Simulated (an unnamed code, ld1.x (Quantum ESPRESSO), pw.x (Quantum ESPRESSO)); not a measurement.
**From atom to crystal: PAW potential for Co**

cobalt (Co), PAW, made with ld1.x (Quantum ESPRESSO) 7.5 (PBE, scalar-relativistic). Core [Ne], reference 3s2 3p6 3d7 4s2 4p0. Waves: 3s (bound): rcut 1.05, rcutus 1.15 bohr; 4s (bound): rcut 1.05, rcutus 1.15 bohr; 3p (bound): rcut 1.15, rcutus 1.55 bohr; 4p (bound, empty): rcut 1.15, rcutus 1.55 bohr; 3d (bound): rcut 1.20, rcutus 1.60 bohr; 3d channel at 0.6 Ry: rcut 1.20, rcutus 1.60 bohr. Local part: all-electron potential smoothed inside 1.50 bohr (lloc = -1). Core correction: none. Augmentation charge: PSQ, inside the norm-conserving radii.

Crystal test: fcc Co in pw.x 7.5, no spin, 16³ k-points, Fermi–Dirac smearing 0.01 Ry, cutoffs 110/880 Ry. The reference is all-electron LAPW (unnamed code) with the same functional, mesh and smearing; V0 and B0 come from Birch–Murnaghan fits to the pressures at five volumes. Errors are pseudo minus all-electron; Δ is the rms difference of the E(V) curves that follow from these fits, minima aligned, over ±6 % about the mean V0. Mesh and smearing are coarse, so the numbers serve the comparison and aren't converged zero-temperature values; the lattice is a test structure that the element need not adopt. Spin polarisation and strong correlation are left out, which matters for this element.

```
V (Å³/atom)  P all-electron (GPa)  P pseudo (GPa)
      9.863                 13.76           12.51
     10.122                  6.11            4.96
     10.382                 -0.50           -1.56
     10.642                 -6.23           -7.20
     10.901                -11.17          -12.09
```

All-electron: a0 = 3.461 Å (V0 = 10.36 Å³/atom), B0 = 248.3 GPa.

Pseudopotential: mean pressure error (GPa): -1.07; a0 (Å): 3.456; a0 error (%): -0.14; B0 error (%): +0.7; Δ (meV/atom): 2.4. Atomic configuration tests: 1 of 7 tests not solved or not reliable.

Task: At the middle volume, how do free energy and pressure move when the wave cutoff is lowered (ecutrho held at 880 Ry)?

Result:

```
cutoff (Ry)  shift of F (meV/atom)  shift of P (GPa)
         50                 +296.8            -19.13
         66                  +43.0             -0.84
         88                  +11.9             -0.95
```

Input at the middle volume:

```
&control
  calculation='scf', prefix='x', pseudo_dir='./', outdir='./tmp', tstress=.true., disk_io='none'
/
&system
  ibrav=0, nat=1, ntyp=1, ecutwfc=110, ecutrho=880, nbnd=17,
  occupations='smearing', smearing='fd', degauss=0.01
/
&electrons
  conv_thr=1e-09, mixing_beta=0.4, electron_maxstep=70
/
ATOMIC_SPECIES
Co 1.0 Co.UPF
CELL_PARAMETERS angstrom
  0.00000000 1.73147813 1.73147813
  1.73147813 0.00000000 1.73147813
  1.73147813 1.73147813 0.00000000
ATOMIC_POSITIONS crystal
Co 0.0000 0.0000 0.0000
K_POINTS automatic
16 16 16 0 0 0
```

```bash
pw.x < Co.scf.in > Co.scf.out
```

Lines of the output:

```
Message from routine setup:
     using ibrav=0 with symmetry is DISCOURAGED, use correct ibrav instead
     lattice parameter (alat)  =       4.6273  a.u.
     unit-cell volume          =      70.0612 (a.u.)^3
     number of electrons       =        17.00
     number of Kohn-Sham states=           17
     kinetic-energy cutoff     =     110.0000  Ry
     charge density cutoff     =     880.0000  Ry
     scf convergence threshold =      1.0E-09
     Exchange-correlation= SLA  PW   PBX  PBC
     number of k points=   145  Fermi-Dirac smearing, width (Ry)=  0.0100
     iteration #  1     ecut=   110.00 Ry     beta= 0.40
     total energy              =    -376.70366170 Ry
     estimated scf accuracy    <       0.37279252 Ry
     iteration #  2     ecut=   110.00 Ry     beta= 0.40
     total energy              =    -376.70952514 Ry
     estimated scf accuracy    <       0.03654817 Ry
     iteration #  3     ecut=   110.00 Ry     beta= 0.40
     total energy              =    -376.71493143 Ry
     estimated scf accuracy    <       0.05986689 Ry
     iteration #  4     ecut=   110.00 Ry     beta= 0.40
     total energy              =    -376.71679048 Ry
     estimated scf accuracy    <       0.00016366 Ry
     iteration #  5     ecut=   110.00 Ry     beta= 0.40
     total energy              =    -376.71697232 Ry
     estimated scf accuracy    <       0.00022844 Ry
     iteration #  6     ecut=   110.00 Ry     beta= 0.40
     total energy              =    -376.71694294 Ry
     estimated scf accuracy    <       0.00030620 Ry
     iteration #  7     ecut=   110.00 Ry     beta= 0.40
     total energy              =    -376.71695322 Ry
     estimated scf accuracy    <       0.00000907 Ry
     iteration #  8     ecut=   110.00 Ry     beta= 0.40
     total energy              =    -376.71695286 Ry
     estimated scf accuracy    <       0.00000797 Ry
     iteration #  9     ecut=   110.00 Ry     beta= 0.40
     total energy              =    -376.71695309 Ry
     estimated scf accuracy    <       0.00000153 Ry
     iteration # 10     ecut=   110.00 Ry     beta= 0.40
     total energy              =    -376.71695306 Ry
     estimated scf accuracy    <       0.00000072 Ry
     iteration # 11     ecut=   110.00 Ry     beta= 0.40
     total energy              =    -376.71695305 Ry
     estimated scf accuracy    <       0.00000016 Ry
     iteration # 12     ecut=   110.00 Ry     beta= 0.40
     total energy              =    -376.71695306 Ry
     estimated scf accuracy    <       0.00000001 Ry
     iteration # 13     ecut=   110.00 Ry     beta= 0.40
     total energy              =    -376.71695306 Ry
     estimated scf accuracy    <          1.4E-09 Ry
     iteration # 14     ecut=   110.00 Ry     beta= 0.40
     the Fermi energy is    19.6591 ev
!    total energy              =    -376.71695306 Ry
     estimated scf accuracy    <          1.8E-10 Ry
     smearing contrib. (-TS)   =      -0.01010598 Ry
     The total energy is F=E-TS. E is the sum of the following terms:
     one-electron contribution =    -136.77220687 Ry
     hartree contribution      =      79.56598447 Ry
     xc contribution           =     -29.62586459 Ry
     ewald contribution        =    -202.47818771 Ry
     one-center paw contrib.   =     -87.39657237 Ry
     convergence has been achieved in  14 iterations
          total   stress  (Ry/bohr**3)                   (kbar)     P=      -15.61
     Message from routine punch:
     Nothing written, as per user request (disk_io='none')
```

The run at the middle volume (145 k-points, 14 iterations) took about 46 s on one core of a shared host (Neoverse-V2, 96 threads, 742 GiB, load 46).
